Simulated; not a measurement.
BeTe (wurtzite), relaxed with r2SCAN: it is hexagonal, P6_3mc (No. 186); a = 3.987 Å, c = 6.581 Å in the conventional setting, 22.65 Å³ an atom. Be is surrounded by 4 Te at 2.45–2.46 Å; Te is surrounded by 4 Be at 2.45–2.46 Å. One-shot G0W0@PBE in a plane-wave code on a 6×6×2 mesh (contour deformation, no spin-orbit coupling), from a PBE gap of 2.236 eV over the mesh points (the G0W0 gap is indirect on the mesh); the number N of bands summed and the screening cutoff rise together. Simulation only: spin-unpolarised, and no claim that this is the phase found in nature.

```tsv
N	cutoff (eV)	1000/N	G0W0 gap (eV)
165	80	6.061	2.949
358	140	2.793	3.097
```

Problem. Lay a straight line in 1000/N through these rows.

Solution. The slope is -0.0453 eV per unit of 1000/N and the intercept 3.223 eV.

Problem. Predict the gap at N = 643 (210 eV).

Solution. 3.223 + (-0.0453) × 1.555 = 3.153 eV; the run gives 3.152 eV, -0.001 eV from the line.

Problem. With that run's result added, what limit do the last two rows suggest?

Solution. Their slope is (3.152 − 3.097)/(1.555 − 2.793) = -0.0444, which meets 1/N = 0 at 3.22 eV, against 3.223 eV from the first line. The two lines nearly agree; the k mesh isn't extrapolated.

No spin-orbit coupling is included; it can move band edges with weight on the heavy atoms by tenths of an eV.

Time and hardware: 3 timed runs behind this (inputs of 4 atoms) took 51 s to 19 min of wall time each, on 2 threads of Intel Xeon Platinum 8259CL (Skylake/Cascade Lake). Launch command: `dft run input.yaml --threads 2 --pin off --max-ram 3686MiB --backend cpu --events-out ev --progress --plain --runs-dir out`. The hosts were shared, and the program was a development build.
